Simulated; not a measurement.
Field gradients at the nuclei of BeCl2

```
CELL_PARAMETERS angstrom
3.26756 0.00000 0.00000
-1.63378 2.82979 0.00000
0.00000 0.00000 6.75981
ATOMIC_POSITIONS crystal
Be 0.00000 0.00000 0.00000
Cl 0.33333 0.66667 0.18591
Cl 0.66667 0.33333 0.81409
```

Atom numbers follow the list: Be1, Cl2, Cl3.

The structure comes from a relaxation in the same program, started in the CdI2 type, and has space group P-3m1. Whether it is a known phase or the ground state wasn't checked.

Methods: DFT, PBE, all-electron PAW with datasets made for the crystal, scalar-relativistic; DFT, PBE, PAW with the program's default frozen-core files, scalar-relativistic.

For the crystal-made all-electron datasets (AE datasets): a Γ-centred 13×13×7 k mesh, Fermi–Dirac smearing of 0.05 eV, cutoff 240 eV (chosen by the program for this cell), no spin polarisation. PAW takes a cutoff of 420 eV at this cell. The runs share mesh, smearing and spin set-up.

Vzz is the principal value of largest size of the traceless field-gradient tensor, in 10²¹ V/m², and η = (Vxx − Vyy)/Vzz with |Vzz| ≥ |Vyy| ≥ |Vxx|.

```tsv
site	site symmetry	Vzz (η), AE datasets	Vzz (η), PAW
Be1	-3m.	0.01 (η = 0.00)	0.01 (η = 0.00)
Cl2	3m.	-3.50 (η = 0.00)	-3.53 (η = 0.00)
```

The Cartesian tensor at Cl2 from AE datasets, in 10²¹ V/m²:

```
 1.75  0.00  0.00
 0.00  1.75  0.00
 0.00  0.00 -3.50
```

Taking Q(Cl-35) = -0.0817 b, what quadrupole coupling constant follows at Cl2 from AE datasets?

Cq = eQVzz/h = 24.180 MHz × -0.0817 × (-3.50) = 6.91 MHz.

Of two timed runs behind this (inputs of 3 atoms), the shorter needed 16 s of wall time and the longer 19 s, on one thread (processor not recorded). The program was a development build.
